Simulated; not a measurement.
**AcBr3 (ReO3 type): other levels of theory at one geometry**

Aim: keep the cell of AcBr3 (ReO3 type) fixed and change the level of theory, to see how the gap and the pressure move. The cell was built by placing the elements on the sites of a structure type; the runs don't test whether it is the stable form.

Computed with an electronic-structure code (DFT at several levels, plane waves, PAW, unless a step's input says otherwise).

1 further run of the same task is left out (it didn't finish).

## Step 1: The structure to begin with

The structure is cubic, space group Pm-3m (No. 221). The conventional cell has a = 6.071 Å, b = 6.071 Å, c = 6.071 Å, α = 90.00°, β = 90.00°, γ = 90.00°. Ac (site symmetry m-3m) has 6 Br at 3.04 Å as nearest neighbours. Br (site symmetry 4/mmm) has 2 Ac at 3.04 Å as nearest neighbours.

As a file:

```
CELL_PARAMETERS angstrom
6.07058 0.00000 0.00000
0.00000 6.07058 0.00000
0.00000 0.00000 6.07058
ATOMIC_POSITIONS crystal
Ac 0.00000 0.00000 0.00000
Br 0.50000 0.00000 0.00000
Br 0.00000 0.00000 0.50000
Br 0.00000 0.50000 0.00000
```

An earlier run at PBE left this cell at 55.928 Å³/atom and 0.00 GPa (6×6×6 mesh), mesh gap 4.14 eV.

Levels to run: PBE+SOC; r²SCAN; PBEsol; LDA. Hardware: 2 threads of an x86-64 CPU, shared host.

## Step 2: PBE+SOC

The input, input.yaml:

```yaml
crystal:
  lattice:
    - [6.0705847658, 0.0, 0.0]
    - [0.0, 6.0705847658, 0.0]
    - [0.0, 0.0, 6.0705847658]
  atoms:
    - { symbol: Ac, position: [0.0, 0.0, 0.0] }
    - { symbol: Br, position: [0.5, 0.0, 0.0] }
    - { symbol: Br, position: [0.0, 0.0, 0.5] }
    - { symbol: Br, position: [0.0, 0.5, 0.0] }
basis:
  ecutwfc: 600
  ecutrho_ratio: 5
kpoints:
  mp_grid: { grid: [6, 6, 6] }
hamiltonian:
  xc: pbe
scf:
  occupations: { method: gaussian, width: 0.05 }
output:
  forces: true
  stress: true
  eigenvalues: true
  populations: true
  hubbard: { sites: [{ species: Ac, l: f }] }
  dos: { projected: true, de: 0.02 }
magnetization:
  noncollinear: true
  spin_orbit: true
```

The log of the run:

```text
Warning: RAYON_NUM_THREADS=2 ignored (pool sized by the plan → 2); use --threads N
Ac: projections on atomic orbitals take those of the free atom [Xe 4f14] 5d10 5f0 6s2 6p6 6d1 7s2, of charge +0.00 (hamiltonian.pseudopotentials.projection_atoms); the dataset's partial waves leave at most 3.5e-5 of an orbital's norm unspanned inside its sphere
Engine: dft, x86_64-unknown-linux-gnu
Pseudopotentials: kind: paw_fr
Pseudopotential: Ac, paw, valence charge 21, recommended cutoff 590 eV (normal), Ac.paw
Pseudopotential: Br, paw_fr, valence charge 7, recommended cutoff 420 eV (normal), Br.paw#standard-fr
Functional definition: PBE
  parameter kappa = 0.804
  parameter beta = 0.06672455060314922
  exchange = pbe_x(kappa = kappa, mu = beta*pi^2/3)
  correlation = pbe_c(beta = beta)
non-collinear run that drives no moment, with spin-orbit: no starting moment large enough to seed its density (crystal.atoms[].spin), no starting occupations that ask for one, no magnetisation constraint and no magnetic field, so the semilocal B_xc is pinned to zero
Crystal: 4 atoms, lattice volume = 223.713 Å³
Basis set: ecut = 600 eV, 7497 PW (Γ), exchange–correlation on 120×120×120 points (8 copies of the dense FFT grid, shifted against one another)
Bands: 52, of which v1, the nominal top of the filled ones, is band 42 counted from 1 (41 counted from 0)
Symmetry: 48 space group operations + 48 with time reversal
Magnetic group: BNS 221.93 (UNI 1595), of the structure as read, at distance tolerance 6.1e-5 Å
k-points: 20 of 216
Projection manifold: j_resolved (fully-relativistic pseudo-atomic orbitals)
Non-local potential: Ac, projectors of the file, resolved by j, some branches' replaced by their own, l = 0: 3, l = 1: 6, l = 2: 6, l = 3: 6
Non-local potential: Br, projectors of the file, l = 0: 2, l = 1: 4, l = 2: 4
PAW form: soft (Blöchl's): semilocal exchange-correlation on the pseudo side does not see the compensation charge
PAW one-centre angular grid: Ac, 590 points (default); XC on 96 Gauss nodes
PAW one-centre angular grid: Br, 110 points (default); XC on 64 Gauss nodes
Initial density: superposition of atomic densities (chi_scale 0.1, normalization cell, long waves kept (reshape's long-wave potential 0.01 eV rms))
Initial wavefunctions: pseudopotential atomic-orbital guess
Functional: x = pbe(κ = 0.804, μ = 0.2195149727645171), c = pbe(β = 0.06672455060314922)
SCF iter   1: F=—  HF=-24401.028840 eV  |F-HF|=—  |Δ(HF+E_count)|=         —  Δρ=3.52e-2  dr2=7.49e0  dr2_m=0.00e0 (ungated)  ethr=3.10e-3  |M|=0.00e0 ∫|m|=0.00e0 μB  |m|>n=0.0e0 m-floor=0.0e0 τ_xc=0.0e0  β_m=0.30  ⟨swp⟩=23.1  Hψ=4609  notcnv=0
preconditioner: auto → Resta (q_TF=auto, 2.065 Å⁻¹)  ε∞=3.4  [insulator: Δε(μ)=2.077 eV  Ē_g=8.565 eV  σ=0.050 eV  W_gap=1.00  n_scr=26 (ndim 8)  ℏωp=13.1 eV  f_vac=0.289  D(μ)=0.00/eV (n_scr^D=0)  ε∞_Penn≈3.4]
spin=Noncollinear: Resta preconditioning applied to the charge; magnetization (m_x, m_y, m_z) channels mix plain (no charge-response kernel on spin).
SCF iter   2: F=—  HF=-24399.388393 eV  |F-HF|=—  |Δ(HF+E_count)|=    1.64e0  Δρ=1.74e-2  dr2=1.86e0  dr2_m=0.00e0 (ungated)  ethr=3.10e-3  |M|=0.00e0 ∫|m|=0.00e0 μB  |m|>n=0.0e0 m-floor=0.0e0 τ_xc=0.0e0  β_m=0.44  ⟨swp⟩=5.3  Hψ=1186  notcnv=0  defer=94
SCF iter   3: F=—  HF=-24398.774578 eV  |F-HF|=—  |Δ(HF+E_count)|=   6.14e-1  Δρ=6.10e-3  dr2=2.11e-1  dr2_m=0.00e0 (ungated)  ethr=3.10e-3  |M|=0.00e0 ∫|m|=0.00e0 μB  |m|>n=0.0e0 m-floor=0.0e0 τ_xc=0.0e0  β_m=0.67  ⟨swp⟩=6.0  Hψ=1170  notcnv=0  defer=104
SCF iter   4: F=—  HF=-24398.725794 eV  |F-HF|=—  |Δ(HF+E_count)|=   4.88e-2  Δρ=2.57e-3  dr2=3.31e-2  dr2_m=0.00e0 (ungated)  ethr=5.03e-4  |M|=0.00e0 ∫|m|=0.00e0 μB  |m|>n=0.0e0 m-floor=0.0e0 τ_xc=0.0e0  β_m=0.84  ⟨swp⟩=7.0  Hψ=1175  notcnv=0  defer=98
SCF iter   5: F=—  HF=-24398.715065 eV  |F-HF|=—  |Δ(HF+E_count)|=   1.07e-2  Δρ=5.49e-4  dr2=2.20e-3  dr2_m=0.00e0 (ungated)  ethr=7.88e-5  |M|=0.00e0 ∫|m|=0.00e0 μB  |m|>n=0.0e0 m-floor=0.0e0 τ_xc=0.0e0  β_m=0.92  ⟨swp⟩=4.0  Hψ=978  notcnv=0  defer=92
SCF iter   6: F=—  HF=-24398.714583 eV  |F-HF|=—  |Δ(HF+E_count)|=   4.82e-4  Δρ=2.34e-4  dr2=1.04e-4  dr2_m=0.00e0 (ungated)  ethr=5.23e-6  |M|=0.00e0 ∫|m|=0.00e0 μB  |m|>n=0.0e0 m-floor=0.0e0 τ_xc=0.0e0  β_m=0.87  ⟨swp⟩=2.4  Hψ=725  notcnv=0  defer=92
SCF iter   7: F=—  HF=-24398.714533 eV  |F-HF|=—  |Δ(HF+E_count)|=   5.01e-5  Δρ=5.36e-5  dr2=1.75e-5  dr2_m=0.00e0 (ungated)  ethr=2.47e-7  |M|=0.00e0 ∫|m|=0.00e0 μB  |m|>n=0.0e0 m-floor=0.0e0 τ_xc=0.0e0  β_m=0.94  ⟨swp⟩=2.2  Hψ=905  notcnv=0  defer=90
SCF iter   8: F=—  HF=-24398.714242 eV  |F-HF|=—  |Δ(HF+E_count)|=   2.91e-4  Δρ=1.99e-5  dr2=2.78e-6  dr2_m=0.00e0 (ungated)  ethr=4.16e-8  |M|=0.00e0 ∫|m|=0.00e0 μB  |m|>n=0.0e0 m-floor=0.0e0 τ_xc=0.0e0  β_m=0.97  ⟨swp⟩=2.1  Hψ=693  notcnv=0  defer=90
SCF iter   9: F=—  HF=-24398.714236 eV  |F-HF|=—  |Δ(HF+E_count)|=   6.35e-6  Δρ=4.03e-6  dr2=1.24e-7  dr2_m=0.00e0 (ungated)  ethr=6.61e-9  |M|=0.00e0 ∫|m|=0.00e0 μB  |m|>n=0.0e0 m-floor=0.0e0 τ_xc=0.0e0  β_m=0.98  ⟨swp⟩=2.4  Hψ=753  notcnv=0  defer=90
SCF iter  10: F=-24398.714236 eV  HF=-24398.714236 eV  |F-HF|=5.02e-10  |Δ(HF+E_count)|=   1.17e-7  Δρ=3.66e-7  dr2=8.97e-10  dr2_m=0.00e0 (ungated)  ethr=2.38e-10  |M|=0.00e0 ∫|m|=0.00e0 μB  |m|>n=0.0e0 m-floor=0.0e0 τ_xc=0.0e0  ⟨swp⟩=25.8  Hψ=4056  notcnv=0
SCF 1 converged in 10 iterations: F = -24398.714236 eV  dr2 = 8.97e-10
SCF converged after 10 iterations
Magnetization: |M| = 0.0000 μB,  M = (+0.0000, +0.0000, +0.0000) μB
Absolute magnetization: 0.0000 μB (∫|m|)
  site 0: m = (+0.0000, +0.0000, +0.0000) μB, |m| = 0.0000 μB  (R = 1.25 Å)
  site 1: m = (+0.0000, +0.0000, +0.0000) μB, |m| = 0.0000 μB  (R = 1.25 Å)
  site 2: m = (+0.0000, +0.0000, +0.0000) μB, |m| = 0.0000 μB  (R = 1.25 Å)
  site 3: m = (+0.0000, +0.0000, +0.0000) μB, |m| = 0.0000 μB  (R = 1.25 Å)
Free energy (F): -24398.714236 eV
Harris-Foulkes:  -24398.714236 eV  (|F-HF|=5.02e-10)
Internal energy: -24398.714236 eV  (E = F + TS)
E sigma→0 (E₀):  -24398.714236 eV
Fermi energy:    1.986429 eV
--- Per-component energies (eV) ---
  E_band       = -972.524839
  E_kinetic    = 797.949581
  E_local      = -6298.825907  (includes V_loc(G=0)·N_el)
  E_nonlocal   = 843.844234
  E_hartree    = 2347.008020
  E_xc         = -1412.736488
  E_vxc        = -534.171815  (∫ρ·V_xc dr)
  E_paw        = -18393.813121  (= ΣΔE_a)
  E_vpaw       = -475.335920  (= ΣTr[D̂ρ^β])
  E_aug_tail   = 0.000647  (compensation charges beyond the density's cutoff)
  E_ewald      = -2282.141201
  E_smearing   = -0.000000  (= −TS)
  E_closure    = 0.000000  (closes the sum)
  Σ components = -24398.714236   (vs F -24398.714236, Δ=0.00e0)
--- Forces (eV/Å), atoms counted from 1 ---
  atom   1  Ac     0.00000000    -0.00000000     0.00000000
  atom   2  Br     0.00000000    -0.00000000    -0.00000000
  atom   3  Br     0.00000000    -0.00000000    -0.00000000
  atom   4  Br     0.00000000     0.00000000     0.00000000
  max |Σ_I F_I| component: 3.73e-29 eV/Å
--- Stress (GPa, compression-positive) ---
       -0.034579       0.000000       0.000000
       -0.000000      -0.034579       0.000000
        0.000000       0.000000      -0.034579
  P = ⅓ Tr σ = -0.0346 GPa (-0.346 kbar)
--- Band table (eV; the first three rows and the last of 20) ---
  k-point 0: bands = ["-76.3424", "-76.3424", "-76.3424", "-76.3424", "-70.1789", "-70.1789", "-70.1734", "-70.1734", "-70.1734", "-70.1734", "-33.4716", "-33.4716", "-18.3104", "-18.3104", "-12.9266", "-12.9266", "-12.8191", "-12.8191", "-12.8191", "-12.8191", "-11.8706", "-11.8706", "-11.8706", "-11.8706", "-1.4223", "-1.4223", "-1.0171", "-1.0171", "-1.0171", "-1.0171", "-0.8846", "-0.8846", "-0.4951", "-0.4951", "-0.4951", "-0.4951", "-0.4080", "-0.4080", "-0.4080", "-0.4080", "-0.3826", "-0.3826", "3.9706", "3.9706", "3.9706", "3.9706", "4.2170", "4.2170", "4.6852", "4.6852", "5.5988", "5.5988"]
  k-point 1: bands = ["-76.3424", "-76.3424", "-76.3424", "-76.3424", "-70.1789", "-70.1789", "-70.1734", "-70.1734", "-70.1733", "-70.1733", "-33.4716", "-33.4716", "-18.3152", "-18.3152", "-13.0270", "-13.0270", "-12.8795", "-12.8795", "-12.8189", "-12.8189", "-11.8697", "-11.8697", "-11.6220", "-11.6220", "-1.5791", "-1.5791", "-1.1514", "-1.1514", "-1.0152", "-1.0152", "-0.9044", "-0.9044", "-0.6137", "-0.6137", "-0.5296", "-0.5296", "-0.4882", "-0.4882", "-0.4319", "-0.4319", "-0.3965", "-0.3965", "4.0229", "4.0229", "4.1940", "4.1940", "4.4084", "4.4084", "4.8964", "4.8964", "5.6102", "5.6102"]
  k-point 2: bands = ["-76.3424", "-76.3424", "-76.3424", "-76.3424", "-70.1789", "-70.1789", "-70.1734", "-70.1734", "-70.1734", "-70.1734", "-33.4714", "-33.4714", "-18.3248", "-18.3248", "-13.2300", "-13.2300", "-12.8893", "-12.8893", "-12.8185", "-12.8185", "-11.8679", "-11.8679", "-11.2228", "-11.2228", "-2.1565", "-2.1565", "-1.1970", "-1.1970", "-1.0098", "-1.0098", "-0.9314", "-0.9314", "-0.8201", "-0.8201", "-0.6232", "-0.6232", "-0.5101", "-0.5101", "-0.4736", "-0.4736", "-0.3987", "-0.3987", "4.0655", "4.0655", "4.7173", "4.7173", "4.9430", "4.9430", "5.1993", "5.1993", "5.6373", "5.6373"]
  k-point 19: bands = ["-76.3424", "-76.3424", "-76.3424", "-76.3424", "-70.1789", "-70.1789", "-70.1734", "-70.1734", "-70.1734", "-70.1734", "-33.4707", "-33.4707", "-18.3665", "-18.3665", "-13.5091", "-13.5091", "-13.5091", "-13.5091", "-12.6238", "-12.6238", "-10.7598", "-10.7598", "-10.7598", "-10.7598", "-2.7242", "-2.7242", "-2.3194", "-2.3194", "-2.3194", "-2.3194", "-1.4675", "-1.4675", "-1.4675", "-1.4675", "-1.2780", "-1.2780", "-0.2565", "-0.2565", "0.0023", "0.0023", "0.0023", "0.0023", "6.2143", "6.2143", "6.2143", "6.2143", "6.2212", "6.2212", "6.2837", "6.2837", "6.2837", "6.2837"]
--- Löwdin populations: 4 sites ---
  site symbol       q [e]
     0     Ac     20.6009
     1     Br      7.1114
     2     Br      7.1114
     3     Br      7.1114
  spilling = 0.001542 (of n_electrons = 42.000000)
--- Occupation matrices: 1 shell (Löwdin-built; ε = 2.00e-2, provisional) ---
  Ac0 f_5F: site group Oh (m-3m)
  Ac0 f_5F spinor Tr n = 0.5061  λ = 0.000 0.000 0.029 0.029 0.029 0.029 0.030 0.030 0.053 0.053 0.056 0.056 0.056 0.056  [2× xyz 1.00 (A2u 1.00) E5/2u(1.00) | 6× z(x2-y2) 0.33 (T2u 1.00) G3/2u(0.67) | 6× z3 0.33 (T1u 1.00) G3/2u(0.67)]
  Tr n, λ and their labels are of the run-group-symmetrised matrices; stabiliser: 96 of 96 elements of G0×{1,Θ} (closed), max defect 4.1e-16 at τ = 4.2e-3
```

Run time: 2 min. Hardware: 2 threads of an x86-64 CPU, shared host; peak memory 2.2 GiB.

Read off: volume 55.928 Å³/atom, pressure -0.03 GPa, mesh gap 3.97 eV.

States per cell in windows of 1 eV (zero at the valence-band top), total and by projection:

| from | to | total | Br 4p | Ac 6d |
| --- | --- | --- | --- | --- |
| -7 | -6 | 0.00 | 0.00 | 0.00 |
| -6 | -5 | 0.00 | 0.00 | 0.00 |
| -5 | -4 | 0.00 | 0.00 | 0.00 |
| -4 | -3 | 0.00 | 0.00 | 0.00 |
| -3 | -2 | 2.53 | 1.94 | 0.33 |
| -2 | -1 | 6.48 | 5.51 | 0.65 |
| -1 | 0 | 8.99 | 8.34 | 0.31 |
| 0 | 1 | 0.00 | 0.00 | 0.00 |
| 1 | 2 | 0.00 | 0.00 | 0.00 |
| 2 | 3 | 0.00 | 0.00 | 0.00 |
| 3 | 4 | 0.01 | 0.00 | 0.01 |
| 4 | 5 | 2.89 | 0.18 | 2.40 |

How the shells are filled (orbitals counted by the eigenvalues of the occupation matrices):

| shell | channel | electrons | over 0.8 | 0.2 to 0.8 | under 0.2 |
| --- | --- | --- | --- | --- | --- |
| Ac 5f (atom 1) | both spins | 0.51 | 0 | 0 | 14 |

## Step 3: r²SCAN

input.yaml: that of step 2 with these lines changed.

```diff
@@ -16,3 +16,3 @@
 hamiltonian:
-  xc: pbe
+  xc: r2scan
 scf:
@@ -25,5 +25 @@
   hubbard: { sites: [{ species: Ac, l: f }] }
-  dos: { projected: true, de: 0.02 }
-magnetization:
-  noncollinear: true
-  spin_orbit: true
```

The log of the run, cut to the lines that bear on the results:

```text
Warning: RAYON_NUM_THREADS=2 ignored (pool sized by the plan → 2); use --threads N
Ac: projections on atomic orbitals take those of the free atom [Xe 4f14] 5d10 5f0 6s2 6p6 6d1 7s2, of charge +0.00 (hamiltonian.pseudopotentials.projection_atoms); the dataset's partial waves leave at most 8.6e-6 of an orbital's norm unspanned inside its sphere
[...]
Pseudopotentials: kind: paw
[... 1 set-up line as earlier in the session ...]
Pseudopotential: Br, paw, valence charge 7, recommended cutoff 500 eV (meta_gga), Br.paw
Functional definition: r2SCAN
[...]
Crystal: 4 atoms, lattice volume = 223.713 Å³
Basis set: ecut = 600 eV, 7497 PW (Γ), exchange–correlation on 240×240×240 points (64 copies of the dense FFT grid, shifted against one another)
Bands: 26, of which v1, the nominal top of the filled ones, is band 21 counted from 1 (20 counted from 0)
Symmetry: 48 space group operations
[...]
  atom   3  Br     0.00000000     0.00000000     0.00000000
  atom   4  Br     0.00000000     0.00000000    -0.00000000
[...]
--- Stress (GPa, compression-positive) ---
       -0.111307       0.000000       0.000000
        0.000000      -0.111307       0.000000
        0.000000       0.000000      -0.111307
  P = ⅓ Tr σ = -0.1113 GPa (-1.113 kbar)
--- Band table (eV; the first three rows and the last of 20) ---
[... band rows left out ...]
[...]
--- Löwdin populations: 4 sites ---
  site symbol       q [e]
     0     Ac     20.5322
     1     Br      7.1361
     2     Br      7.1361
     3     Br      7.1361
  spilling = 0.001417 (of n_electrons = 42.000000)
--- Occupation matrices: 1 shell (Löwdin-built; ε = 2.00e-2, provisional) ---
  Ac0 f_5F: site group Oh (m-3m)
  Ac0 f_5F -      Tr n = 0.2583  λ = 0.000 0.029 0.029 0.029 0.057 0.057 0.057  [xyz 1.00 (A2u 1.00) A2u(1.00) | 3× z(x2-y2) 0.33 (T2u 1.00) T2u(1.00) | 3× z3 0.33 (T1u 1.00) T1u(1.00)]
  Tr n, λ and their labels are of the run-group-symmetrised matrices; stabiliser: 96 of 96 elements of G0×{1,Θ} (closed), max defect 2.5e-16 at τ = 4.2e-3
```

Run time: 36 s. Hardware: 2 threads of an x86-64 CPU, shared host; peak memory 1.8 GiB.

In short: volume 55.928 Å³/atom, pressure -0.11 GPa, mesh gap 4.69 eV.

## Step 4: PBEsol

input.yaml: that of step 3 with these lines changed.

```diff
@@ -16,3 +16,3 @@
 hamiltonian:
-  xc: r2scan
+  xc: pbesol
 scf:
```

The log of the run, cut to the lines that bear on the results:

```text
Warning: RAYON_NUM_THREADS=2 ignored (pool sized by the plan → 2); use --threads N
Ac: projections on atomic orbitals take those of the free atom [Xe 4f14] 5d10 5f0 6s2 6p6 6d1 7s2, of charge +0.00 (hamiltonian.pseudopotentials.projection_atoms); the dataset's partial waves leave at most 8.6e-6 of an orbital's norm unspanned inside its sphere
[...]
[... 2 set-up lines as earlier in the session ...]
Pseudopotential: Br, paw, valence charge 7, recommended cutoff 420 eV (normal), Br.paw
Functional definition: PBEsol
[...]
Crystal: 4 atoms, lattice volume = 223.713 Å³
Basis set: ecut = 600 eV, 7497 PW (Γ), exchange–correlation on 120×120×120 points (8 copies of the dense FFT grid, shifted against one another)
Bands: 26, of which v1, the nominal top of the filled ones, is band 21 counted from 1 (20 counted from 0)
[... 1 set-up line as earlier in the session ...]
[...]
  atom   3  Br     0.00000000     0.00000000     0.00000000
  atom   4  Br     0.00000000     0.00000000     0.00000000
[...]
--- Stress (GPa, compression-positive) ---
       -0.920119       0.000000       0.000000
       -0.000000      -0.920119       0.000000
       -0.000000       0.000000      -0.920119
  P = ⅓ Tr σ = -0.9201 GPa (-9.201 kbar)
--- Band table (eV; the first three rows and the last of 20) ---
[... band rows left out ...]
[...]
--- Löwdin populations: 4 sites ---
  site symbol       q [e]
     0     Ac     20.6684
     1     Br      7.0890
     2     Br      7.0890
     3     Br      7.0890
  spilling = 0.001537 (of n_electrons = 42.000000)
--- Occupation matrices: 1 shell (Löwdin-built; ε = 2.00e-2, provisional) ---
  Ac0 f_5F: site group Oh (m-3m)
  Ac0 f_5F -      Tr n = 0.2684  λ = 0.000 0.031 0.031 0.031 0.058 0.058 0.058  [xyz 1.00 (A2u 1.00) A2u(1.00) | 3× z(x2-y2) 0.33 (T2u 1.00) T2u(1.00) | 3× z3 0.33 (T1u 1.00) T1u(1.00)]
  Tr n, λ and their labels are of the run-group-symmetrised matrices; stabiliser: 96 of 96 elements of G0×{1,Θ} (closed), max defect 2.5e-16 at τ = 4.2e-3
```

It took 19 s on 2 threads of an x86-64 CPU, shared host; peak memory 0.96 GiB.

Result: volume 55.928 Å³/atom, pressure -0.92 GPa, gap on the mesh 4.04 eV.

## Step 5: LDA

input.yaml: that of step 4 with these lines changed.

```diff
@@ -16,3 +16,3 @@
 hamiltonian:
-  xc: pbesol
+  xc: lda
 scf:
```

The log of the run, cut to the lines that bear on the results:

```text
Warning: RAYON_NUM_THREADS=2 ignored (pool sized by the plan → 2); use --threads N
Ac: projections on atomic orbitals take those of the free atom [Xe 4f14] 5d10 5f0 6s2 6p6 6d1 7s2, of charge +0.00 (hamiltonian.pseudopotentials.projection_atoms); the dataset's partial waves leave at most 8.6e-6 of an orbital's norm unspanned inside its sphere
[...]
[... 3 set-up lines as earlier in the session ...]
Functional definition: SPW92
[...]
Crystal: 4 atoms, lattice volume = 223.713 Å³
Basis set: ecut = 600 eV, 7497 PW (Γ)
Bands: 26, of which v1, the nominal top of the filled ones, is band 21 counted from 1 (20 counted from 0)
[... 1 set-up line as earlier in the session ...]
Space group: Pm-3m (ITA 221), of the structure as read, at distance tolerance 6.1e-5 Å
k-points: 20 of 216
[...]
  atom   3  Br     0.00000000    -0.00000000    -0.00000000
  atom   4  Br     0.00000000     0.00000000     0.00000000
[...]
--- Stress (GPa, compression-positive) ---
       -1.619887      -0.000000       0.000000
       -0.000000      -1.619887       0.000000
        0.000000       0.000000      -1.619887
  P = ⅓ Tr σ = -1.6199 GPa (-16.199 kbar)
--- Band table (eV; the first three rows and the last of 20) ---
[... band rows left out ...]
[...]
--- Löwdin populations: 4 sites ---
  site symbol       q [e]
     0     Ac     20.6927
     1     Br      7.0812
     2     Br      7.0812
     3     Br      7.0812
  spilling = 0.001515 (of n_electrons = 42.000000)
--- Occupation matrices: 1 shell (Löwdin-built; ε = 2.00e-2, provisional) ---
  Ac0 f_5F: site group Oh (m-3m)
  Ac0 f_5F -      Tr n = 0.2696  λ = 0.000 0.032 0.032 0.032 0.058 0.058 0.058  [xyz 1.00 (A2u 1.00) A2u(1.00) | 3× z(x2-y2) 0.33 (T2u 1.00) T2u(1.00) | 3× z3 0.33 (T1u 1.00) T1u(1.00)]
  Tr n, λ and their labels are of the run-group-symmetrised matrices; stabiliser: 96 of 96 elements of G0×{1,Θ} (closed), max defect 2.7e-16 at τ = 4.2e-3
```

Wall time 18 s (2 threads of an x86-64 CPU, shared host); peak memory 0.9 GiB.

Read off: volume 55.928 Å³/atom, pressure -1.62 GPa, mesh gap 3.94 eV.

## Step 6: The ladder

| level | mesh | gap on the mesh (eV) | pressure (GPa) | time |
| --- | --- | --- | --- | --- |
| PBE | 6×6×6 | 4.14 | 0.0 | 96 s* |
| LDA | 6×6×6 | 3.94 | -1.6 | 18 s |
| PBEsol | 6×6×6 | 4.04 | -0.9 | 19 s |
| PBE+SOC | 6×6×6 | 3.97 | 0.0 | 2 min* |
| r²SCAN | 6×6×6 | 4.69 | -0.1 | 36 s |

Times are on 2 threads of an x86-64 CPU, shared host. * Includes bands or densities of states.

The pressure runs from -1.6 GPa (LDA) to 0.0 GPa (PBE); a negative pressure means that level wants a smaller cell, a positive one a larger cell. The gap is widest with r²SCAN (4.69 eV) and narrowest with LDA (3.94 eV). Spin–orbit coupling alone moves the gap by -0.17 eV. Total energies of different levels have different zeros and can't be compared.
